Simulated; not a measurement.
A crystal relaxed with r2SCAN has space group Amm2 (No. 38) and a = 3.470 Å, b = 6.941 Å, c = 9.821 Å.

| atom | site | x | y | z |
| --- | --- | --- | --- | --- |
| As | 2a | 0.0000 | 0.5000 | 0.5016 |
| As | 4e | 0.5000 | 0.2525 | 0.7498 |
| Sb | 2a | 0.0000 | 0.5000 | 0.9992 |
| Xx | 2b | 0.5000 | 0.5000 | 0.3758 |
| Xx | 4d | 0.0000 | 0.7601 | 0.1298 |
| Xx | 2b | 0.5000 | 0.5000 | 0.8640 |

The r2SCAN gap is indirect, 1.00 eV (Γ to Γ–Y (0.40 of the way from Γ)), below the direct gap of 1.14 eV at Γ. HSE06 gives an indirect gap of 1.47 eV, from Γ to Γ–Y (0.40 of the way from Γ); the least direct gap is 1.62 eV at Γ. PBE gives an indirect gap of 0.85 eV, from Γ to Γ–Y (0.40 of the way from Γ); the least direct gap is 1.01 eV at Γ. Meshes: r2SCAN 8×4×4, HSE06 4×4×4, PBE 8×4×4.

Question: Which element is Xx?
A. Al
B. Ga
C. In
D. B

Answer: D. Xx is B: an ordered 8-atom cell of B4SbAs3 on the zincblende lattice (Amm2). As is surrounded by 4 B at 2.09–2.13 Å; As is surrounded by 4 B at 2.05–2.15 Å; Sb is surrounded by 4 B at 2.18–2.21 Å; B is surrounded by 4 As at 2.13–2.15 Å; B is surrounded by 3 As at 2.09–2.10 Å and 1 Sb at 2.21 Å; B is surrounded by 2 As at 2.05 Å and 2 Sb at 2.18 Å.

No spin polarisation. The prototype was imposed, so other structures may be more stable.

No spin-orbit coupling is included; it can move band edges with weight on the heavy atoms by tenths of an eV.

Where an edge lies off the special points, it is a point of the mesh or the k point where a search put PBE's edge or least direct gap, reused for the other functionals, whose own edges may lie a little apart; PBE's own value is read along its path and can be a few hundredths of an eV high.

The meshes of the hybrids are coarse, so their gaps aren't converged to the digits shown.

Time and hardware: 6 timed runs behind this (inputs of 8 atoms) needed 15 s to 4.3 min of wall time each (median 48 s), on 4 threads of AMD EPYC (Zen 3). Among them: PBE band structure, 15 s; r2SCAN single point, 17 s; r2SCAN relaxation, 45 s; PBE relaxation, 51 s; HSE06 single point, 4.3 min. Launch command: `dft run input.yaml --threads 4 --pin off --max-ram 6451MiB --backend cpu --events-out ev --progress --plain --runs-dir out`. Each time covers all that its run computed. The hosts were shared with other jobs. The program was a development build.
